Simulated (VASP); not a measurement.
## BaO in VASP 6.6.1, single-point calculation

INCAR

```
IBRION = -1
GGA = PE
EDIFF = 1E-7
NBANDS = 15
LREAL = .FALSE.
NELM = 120
ENCUT = 520
LWAVE = .FALSE.
SIGMA = 0.02
ISMEAR = -1
NSW = 0
ISIF = 2
LCHARG = .FALSE.
PREC = Accurate
ISYM = 1
LASPH = .FALSE.
```

KPOINTS

```
KPOINTS created by Atomic Simulation Environment
0
Gamma
8 8 8
0 0 0
```

POSCAR

```
Ba O
 1.0000000000000000
    -0.0000000000000000    2.7719426815501929    2.7719426815501929
     2.7719426815501929    0.0000000000000000    2.7719426815501929
     2.7719426815501929    2.7719426815501929    0.0000000000000000
 Ba  O
   1   1
Cartesian
 -0.0000000000000000  0.0000000000000000  0.0000000000000000
  2.7719426815501929  2.7719426815501929  2.7719426815501929
```

The recommended PBE PAW datasets give the neutral cell 16 valence electrons.

Command

```
mpirun -np 1 vasp_std
```

OSZICAR

```
N       E                     dE             d eps       ncg     rms          rms(c)
DAV:   1     0.760844355098E+02    0.76084E+02   -0.77425E+03   870   0.983E+02
DAV:   2    -0.108247724885E+02   -0.86909E+02   -0.77149E+02  1174   0.198E+02
DAV:   3    -0.143731648891E+02   -0.35484E+01   -0.35280E+01  1083   0.408E+01
DAV:   4    -0.144122783253E+02   -0.39113E-01   -0.39108E-01   997   0.446E+00
DAV:   5    -0.144130210512E+02   -0.74273E-03   -0.74272E-03  1109   0.532E-01    0.956E+00
DAV:   6    -0.120510306310E+02    0.23620E+01   -0.87673E+00   912   0.218E+01    0.626E+00
DAV:   7    -0.118182600366E+02    0.23277E+00   -0.64242E-01   997   0.626E+00    0.221E+00
DAV:   8    -0.117940513671E+02    0.24209E-01   -0.10331E-01  1052   0.322E+00    0.538E-01
DAV:   9    -0.117934425651E+02    0.60880E-03   -0.98253E-03  1010   0.930E-01    0.163E-01
DAV:  10    -0.117947035505E+02   -0.12610E-02   -0.26728E-03   926   0.404E-01    0.485E-02
DAV:  11    -0.117946809658E+02    0.22585E-04   -0.16148E-04  1073   0.106E-01    0.262E-02
DAV:  12    -0.117946885626E+02   -0.75967E-05   -0.22023E-05   926   0.406E-02    0.415E-03
DAV:  13    -0.117946879890E+02    0.57360E-06   -0.14596E-06  1087   0.107E-02    0.165E-03
DAV:  14    -0.117946882289E+02   -0.23989E-06   -0.60541E-07   947   0.617E-03    0.123E-03
DAV:  15    -0.117946882199E+02    0.89121E-08   -0.72197E-08   764   0.203E-03
   1 F= -.11794688E+02 E0= -.11794688E+02  d E =-.981808E-11
```

From OUTCAR

```
k-points           NKPTS =     29   k-points in BZ     NKDIM =     29   number of bands    NBANDS=     15

   NELECT =      16.0000    total number of electrons

   dimension x,y,z NGX =    30 NGY =   30 NGZ =   30
   dimension x,y,z NGXF=    60 NGYF=   60 NGZF=   60

  energy-cutoff  :      520.00
  volume of cell :       42.60
      direct lattice vectors                 reciprocal lattice vectors
     0.000000000  2.771942682  2.771942682    -0.180378910  0.180378910  0.180378910
     2.771942682  0.000000000  2.771942682     0.180378910 -0.180378910  0.180378910
     2.771942682  2.771942682  0.000000000     0.180378910  0.180378910 -0.180378910

 k-points in reciprocal lattice and weights: KPOINTS created by Atomic Simulation Env
   0.00000000  0.00000000  0.00000000       0.002
   0.12500000  0.00000000  0.00000000       0.016
   0.25000000  0.00000000  0.00000000       0.016
   0.37500000  0.00000000  0.00000000       0.016
   0.50000000  0.00000000  0.00000000       0.008
   0.12500000  0.12500000  0.00000000       0.012
   0.25000000  0.12500000  0.00000000       0.047
   0.37500000  0.12500000  0.00000000       0.047
   ...

 E-fermi :   2.2620

 k-point     1 :       0.0000    0.0000    0.0000
  band No.  band energies     occupation
      1     -24.0544      2.00000
      2     -13.1508      2.00000
      3      -8.5710      2.00000
      4      -8.5710      2.00000
      5      -8.5710      2.00000
      6       1.5231      2.00000
      7       1.5231      2.00000
      8       1.5231      2.00000
      9       5.3910      0.00000
     10       6.5418      0.00000
     11       6.5418      0.00000
     12       6.5418      0.00000
     13       8.8021      0.00000
     14       8.8021      0.00000
     15      11.8307      0.00000

 k-point     2 :       0.1250    0.0000    0.0000
  band No.  band energies     occupation
      1     -24.0187      2.00000
      2     -13.2560      2.00000
      3      -8.6069      2.00000
      4      -8.5892      2.00000
      5      -8.5892      2.00000
      6       1.1880      2.00000
      7       1.3241      2.00000
      8       1.3241      2.00000
      9       6.0230      0.00000
     10       6.4293      0.00000
     11       6.8304      0.00000
     12       6.8304      0.00000
     13       9.1987      0.00000
     14       9.1987      0.00000
     15      12.7821      0.00000

 k-point     3 :       0.2500    0.0000    0.0000
  band No.  band energies     occupation
      1     -23.9304      2.00000
      2     -13.5102      2.00000
      3      -8.6873      2.00000
      4      -8.6321      2.00000
      5      -8.6321      2.00000
      6       0.5617      2.00000
      7       0.8999      2.00000
      8       0.8999      2.00000
      9       6.3212      0.00000
     10       7.6106      0.00000
     11       7.6106      0.00000
     12       7.6234      0.00000
     13      10.1826      0.00000
     14      10.1826      0.00000
     15      14.8353      0.00000

 ...

  Total        0.7539085      0.7539085      0.7539085     -0.0000000     -0.0000000      0.0000000
  in kB       28.3561003     28.3561003     28.3561003     -0.0000000     -0.0000000      0.0000000
  external PRESSURE =      28.3561003 kB  Pullay stress =       0.0000000 kB

 POSITION                                       TOTAL-FORCE (eV/Angst)
 -----------------------------------------------------------------------------------
      0.00000      0.00000      0.00000         0.000000     -0.000000     -0.000000
      2.77194      2.77194      2.77194        -0.000000      0.000000      0.000000
 -----------------------------------------------------------------------------------
    total drift:                                0.000000      0.000000      0.000000

  FREE ENERGIE OF THE ION-ELECTRON SYSTEM (eV)
  ---------------------------------------------------
  free  energy   TOTEN  =       -11.7946882199 eV

  energy  without entropy=      -11.7946882199  energy(sigma->0) =      -11.79468822
```

It converged. Results: gap between bands v and c on the k mesh 1.98 eV; least direct gap on the k mesh 1.98 eV; pressure 2.8 GPa. Band v is the last that the valence electrons fill when counted band by band, and c is the next.

On sound settings PBE gives a gap of 1.98 eV on its mesh and a pressure of 2.8 GPa for the intended cell.

The run took about 19 s on one core of a shared host (Intel Xeon Platinum 8488C) and held 0.17 GiB at most.
